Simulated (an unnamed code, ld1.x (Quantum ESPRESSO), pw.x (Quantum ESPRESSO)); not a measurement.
**Equation-of-state test of one TM potential (P (Z = 15))**

```json
{"Element": "P", "Generator": "ld1.x (Quantum ESPRESSO) 7.5", "Type": "norm-conserving Troullier–Martins (Kleinman–Bylander form)", "Functional": "LDA (PW92)", "Relativity": "scalar-relativistic", "Frozen core": "[Ne]", "Valence charge": "5", "Reference configuration": "3s2 3p1.5 (charge +1.5)", "Partial waves": "3p (bound): rc 1.36 bohr; 3d channel at 0.2 Ry: rc 1.18 bohr; 3s (bound): rc 1.56 bohr", "Local potential": "the s channel", "Core correction": "none"}
```

Atomic tests: cutoffs needed: 40 Ry and 60 Ry (the cutoffs (Ry, on a coarse ladder) from which the occupation-weighted sum of valence levels, in a spherical-Bessel basis at the reference potential, stays within 10 and 1 mRy of its value at 400 Ry); ghost test: no extra level below or beside the all-electron valence levels (p, d, s, f tested) (spherical-Bessel basis up to 400 Ry, 20 bohr box); largest excitation error: +363 meV (all-electron minus pseudo) for 3s1 3p0, out of 7 test configurations.

Crystal test: sc P in pw.x 7.5, no spin, 14³ k-points, Fermi–Dirac smearing 0.01 Ry, cutoffs 75/300 Ry. The lattice is a test structure that the element need not adopt, and mesh and smearing are coarse.

pw.x input:

```
&control
  calculation='scf', prefix='x', pseudo_dir='./', outdir='./tmp', tstress=.true., disk_io='none'
/
&system
  ibrav=0, nat=1, ntyp=1, ecutwfc=75, ecutrho=300, nbnd=9,
  occupations='smearing', smearing='fd', degauss=0.01
/
&electrons
  conv_thr=1e-09, mixing_beta=0.4, electron_maxstep=70
/
ATOMIC_SPECIES
P 1.0 P.UPF
CELL_PARAMETERS angstrom
  2.41214904 0.00000000 0.00000000
  0.00000000 2.41214904 0.00000000
  0.00000000 0.00000000 2.41214904
ATOMIC_POSITIONS crystal
P 0.0000 0.0000 0.0000
K_POINTS automatic
14 14 14 0 0 0
```

```bash
pw.x < P.scf.in > P.scf.out
```

How does the run end?

It converges; the pressure is -0.59 GPa against 0.49 GPa from all-electron LAPW.  The log shows:

```
     number of electrons       =         5.00
     number of Kohn-Sham states=            9
     kinetic-energy cutoff     =      75.0000  Ry
     charge density cutoff     =     300.0000  Ry
     scf convergence threshold =      1.0E-09
     Exchange-correlation= PW
     number of k points=   120  Fermi-Dirac smearing, width (Ry)=  0.0100
     iteration #  1     ecut=    75.00 Ry     beta= 0.40
     total energy              =     -13.28449027 Ry
     estimated scf accuracy    <       0.09581129 Ry
     iteration #  2     ecut=    75.00 Ry     beta= 0.40
     total energy              =     -13.27514148 Ry
     estimated scf accuracy    <       0.02379854 Ry
     iteration #  3     ecut=    75.00 Ry     beta= 0.40
     total energy              =     -13.27747833 Ry
     estimated scf accuracy    <       0.00011237 Ry
     iteration #  4     ecut=    75.00 Ry     beta= 0.40
     total energy              =     -13.27753136 Ry
     estimated scf accuracy    <       0.00000178 Ry
     iteration #  5     ecut=    75.00 Ry     beta= 0.40
     total energy              =     -13.27753168 Ry
     estimated scf accuracy    <       0.00000019 Ry
     iteration #  6     ecut=    75.00 Ry     beta= 0.40
     total energy              =     -13.27753168 Ry
     estimated scf accuracy    <       0.00000002 Ry
     iteration #  7     ecut=    75.00 Ry     beta= 0.40
     the Fermi energy is    11.3301 ev
!    total energy              =     -13.27753168 Ry
     estimated scf accuracy    <          1.7E-10 Ry
     smearing contrib. (-TS)   =      -0.00149526 Ry
     The total energy is F=E-TS. E is the sum of the following terms:
     one-electron contribution =       5.31747439 Ry
     hartree contribution      =       0.40404980 Ry
     xc contribution           =      -3.43640392 Ry
     ewald contribution        =     -15.56115669 Ry
     convergence has been achieved in   7 iterations
          total   stress  (Ry/bohr**3)                   (kbar)     P=       -5.88
     Message from routine punch:
     Nothing written, as per user request (disk_io='none')
```

Time and hardware: one of the runs behind this took 1 s (wall time) on one thread of Arm Neoverse V1. The machine was shared, so the time is rough.
